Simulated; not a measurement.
Theory: DFT PBE, scalar-relativistic, plane waves, PAW. All cells share a 420 eV cutoff and Γ-centred k meshes spaced at most about 0.3 Å⁻¹ (about 0.25 or finer for metals, 2π included). No spin polarisation.

Each guess is relaxed in cell and atoms at zero pressure, on a coarse mesh first where it starts far from rest and then on a converged one. The steps can't lower the symmetry of the start, but it can rise. Energies are static (0 K, no zero-point motion).

Two unrelaxed guesses for BeCd₂S₃:

A.

```cif
data_structure
_symmetry_space_group_name_H-M 'P6mm'
_symmetry_Int_Tables_number 183
_cell_length_a 4.4825
_cell_length_b 4.4825
_cell_length_c 8.1161
_cell_angle_alpha 90.000
_cell_angle_beta 90.000
_cell_angle_gamma 120.000
_cell_volume 141.23
loop_
_atom_site_label
_atom_site_type_symbol
_atom_site_symmetry_multiplicity
_atom_site_Wyckoff_symbol
_atom_site_fract_x
_atom_site_fract_y
_atom_site_fract_z
_atom_site_occupancy
Be1 Be 1 a 0.00000 0.00000 0.44256 1
Cd1 Cd 1 a 0.00000 0.00000 0.83038 1
Cd2 Cd 1 a 0.00000 0.00000 0.07062 1
S1 S 2 b 0.33333 0.66667 0.85355 1
S2 S 1 a 0.00000 0.00000 0.61675 1
```

B.

```cif
data_structure
_symmetry_space_group_name_H-M 'P-3m1'
_symmetry_Int_Tables_number 164
_cell_length_a 4.4943
_cell_length_b 4.4943
_cell_length_c 7.2647
_cell_angle_alpha 90.000
_cell_angle_beta 90.000
_cell_angle_gamma 120.000
_cell_volume 127.08
loop_
_atom_site_label
_atom_site_type_symbol
_atom_site_symmetry_multiplicity
_atom_site_Wyckoff_symbol
_atom_site_fract_x
_atom_site_fract_y
_atom_site_fract_z
_atom_site_occupancy
Be1 Be 1 a 0.00000 0.00000 0.00000 1
Cd1 Cd 2 d 0.33333 0.66667 0.25817 1
S1 S 1 b 0.00000 0.00000 0.50000 1
S2 S 2 d 0.66667 0.33333 0.35546 1
```

Question: Where do they end, and which end is lower?

Answer: B ends lower, by 0.73 eV/atom. A: P6mm at 23.5 Å³/atom → P6mm at 28.7 Å³/atom; B: P-3m1 at 21.2 Å³/atom → P-3m1 at 17.8 Å³/atom. Counting S atoms around Be and Cd (those within 1.25 times the shortest such distance or 1.15 times the sum of covalent radii, 1.27 where that leaves under three; the shortest distance is added where it exceeds 1.18 times the sum of covalent radii; a slash parts the counts of unlike sites), the end of A has Be 1, Cd 6 from 3.2 Å/1+6 and the end of B has Be 6 from 2.4 Å, Cd 6. End of A. Conventional cell: a = 4.534 Å, c = 9.665 Å. Around Be lie 1 S at 1.81 Å and 1 Cd at 2.33 Å; Cd on its first site has 1 S at 2.38 Å and 6 S at 2.93 Å; S on a site of symmetry 3m is surrounded by 3 S at 2.62 Å, 3 Cd at 2.93 Å and 3 Cd at 3.19 Å; 2 more sites not described. End of B. Conventional cell: a = 3.652 Å, c = 9.263 Å. Be has 6 S at 2.44 Å; Cd is surrounded by 6 S at 2.69–2.73 Å; S on a site of symmetry -3m is surrounded by 6 Cd at 2.69 Å; 1 more site not described.

Ends held by symmetry can be saddle points. Neither end is the lowest form computed: that has Be and Cd ordered on wurtzite sites, space group Cmc2_1 (No. 36) and lies 0.34 eV/atom below the better end. Some types were kept out of the candidates beforehand, so the set may lack a known form.
